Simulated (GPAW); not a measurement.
## CoP: single point with PBE

CoP:

```
Co P
1.0
     0.00000    2.31079    2.31079
     2.31079    0.00000    2.31079
     2.31079    2.31079    0.00000
Co P
1 1
Direct
  0.50000 0.50000 0.50000
  0.00000 0.00000 0.00000
```

The cell was built by a generator and needn't be a form met in nature.

```json
{"Program": "GPAW 26.7.0", "Task": "single point", "Functional": "PBE", "Potentials or basis": "GPAW PAW data sets (gpaw-data 1.2.1)", "Cutoff": "600 eV", "Basis": "pw", "k mesh": "10 × 10 × 10", "Occupations": "fermi-dirac, width 0.05 eV", "Spin": "collinear spin, ferromagnetic start", "Starting moments": "[2.0, 0.0] μB"}
```

| Item | Value |
| --- | --- |
| Pressure | 0.5 GPa |
| Band gap on the k mesh | none (metal or under the smearing width) |
| Net moment | 0.00 μB per cell |

Levels at points of the mesh, in eV from the Fermi level:
Spin up:
| k point | band 3 | band 4 | band 5 | band 6 | band 7 | band 8 | band 9 | band 10 | band 11 | band 12 |
| --- | --- | --- | --- | --- | --- | --- | --- | --- | --- | --- |
| (0.00, 0.00, 0.00) | -2.02 | -2.02 | -1.96 | -1.96 | 1.53 | 1.53 | 1.53 | 9.69 | 10.47 | 10.47 |
| (0.50, 0.50, 0.00) | -3.18 | -1.82 | -1.82 | -1.49 | -0.72 | -0.72 | 0.05 | 3.45 | 6.98 | 17.07 |
| (0.50, 0.50, 0.50) | -3.77 | -3.77 | -0.97 | -0.97 | -0.41 | 4.54 | 4.54 | 5.41 | 6.59 | 6.59 |
Spin down:
```tsv
k point	band 5	band 6	band 7	band 8	band 9	band 10
(0.00, 0.00, 0.00)	-1.96	-1.96	1.53	1.53	1.53	9.69
(0.50, 0.50, 0.00)	-1.82	-1.49	-0.72	-0.72	0.05	3.45
(0.50, 0.50, 0.50)	-0.97	-0.97	-0.41	4.54	4.54	5.41
```

Run time: 38 s on 1 thread of Arm Neoverse V1 (shared host), peak memory 0.16 GiB.

Caveat: the starting moments collapsed, and a magnetic state may lie lower.
